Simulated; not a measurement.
**Two states of EuAl2Si2**

```xyz
5
Lattice="2.2557 3.8142 -0.0453 -2.0212 3.6789 -0.0296 -0.0272 -0.0751 7.0463" Properties=species:S:1:pos:R:3 pbc="T T T"
Eu    0.0738    0.2244    0.1029
Si    0.1181    2.6218    2.0630
Si    0.0345    5.0763    5.1422
Al   -0.0341    2.4459    4.4860
Al    0.1659    5.0216    2.5291
```

Method: PBE; PAW, plane waves to 420 eV, 5×5×3 (shifted by 0, 0.5, 0 steps) mesh, fermi-dirac occupations (width 0.02 eV), atoms fixed.

State A: no moments (no spin polarisation). State B: Eu1 up (collinear spin).

Task: Compare the two self-consistent states.

Result: State B is lower by 1405.2 meV an atom at zero smearing; in free energy at this smearing B lies -1401.6 meV an atom from A.

| state | free energy (meV/atom) | largest moment in a small sphere (μB) | net moment (μB/cell) | gap on mesh (eV) | pressure (GPa) | largest force (eV/Å) |
| --- | --- | --- | --- | --- | --- | --- |
| A | 1401.6 | 0.00 | 0.00 | metal | -3.3 | 1.51 |
| B | 0.0 | 6.70 | 6.87 | metal | -1.4 | 1.34 |

Origin: a cell with some sites substituted, so it need not be a known compound. Caveats: the k mesh is coarse if the cell is a metal; f shells without a U or exact exchange are poorly placed; open f shell without moments; atoms or cell far from equilibrium.

Time and hardware: of two timed runs behind this (inputs of 5 atoms), the shorter needed 69 s of wall time and the longer 70 s, on one thread (processor not recorded). The program was a development build.
